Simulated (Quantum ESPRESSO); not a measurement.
## BPt under changes of volume

One of the cells (11.692 Å³/atom); the others are scaled copies at fixed shape and fractional positions:

```
B Pt
1.0
    -1.61132    1.61132    2.25163
     1.61132   -1.61132    2.25163
     1.61132    1.61132   -2.25163
B Pt
1 1
Direct
  0.50000 0.50000 0.00000
  0.00000 0.00000 0.00000
```

The cell was built by a generator and needn't be a form met in nature.

* Program: Quantum ESPRESSO 7.5
* Functional: PBE
* Dispersion: rVV10
* Potentials or basis: SSSP 1.3 efficiency PBE
* Cutoff: 748 eV
* Density cutoff: 5987 eV
* k mesh: 12 × 12 × 12
* Occupations: gaussian, width 0.2 eV
* Spin: no spin polarisation

```csv
volume (Å³/atom),energy over the lowest point (meV/atom),pressure (GPa)
10.991,14.78,10.8
11.224,3.17,4.7
11.458,0.00,-0.7
11.692,4.36,-5.5
11.926,15.41,-9.8
12.160,32.42,-13.7
12.394,?,?
```

Task: What does the run at 12.394 Å³/atom give?

Result: Energy over the lowest point 54.71 meV/atom; pressure -17.1 GPa.

Worked out: A Birch-Murnaghan fit of order 3 (a polynomial in V^(-2/3)) to the other rows has its minimum at 11.44 Å³/atom with B0 = V·E''(V) = 255 GPa and B' = 4.8 at fixed shape and positions, which overstates the stiffness. It gives 54.70 meV/atom at 12.394 Å³/atom, against the run's 54.71, and -dE/dV = -16.9 GPa, against -17.1.

Energies are extrapolated to zero smearing.

Caveats: rVV10's parameter b was fitted to another functional; pairwise dispersion overbinds metals, which lowers pressure and volume.

Timing: 7 timed runs behind this (inputs of 2 atoms) needed 26 to 29 s of wall time each (median 27 s), on one thread of Intel Xeon 6975P-C (Granite Rapids). Launch command: `OMP_NUM_THREADS=1 pw.x -in pw.in > pw.out`. The hosts were shared with other jobs.
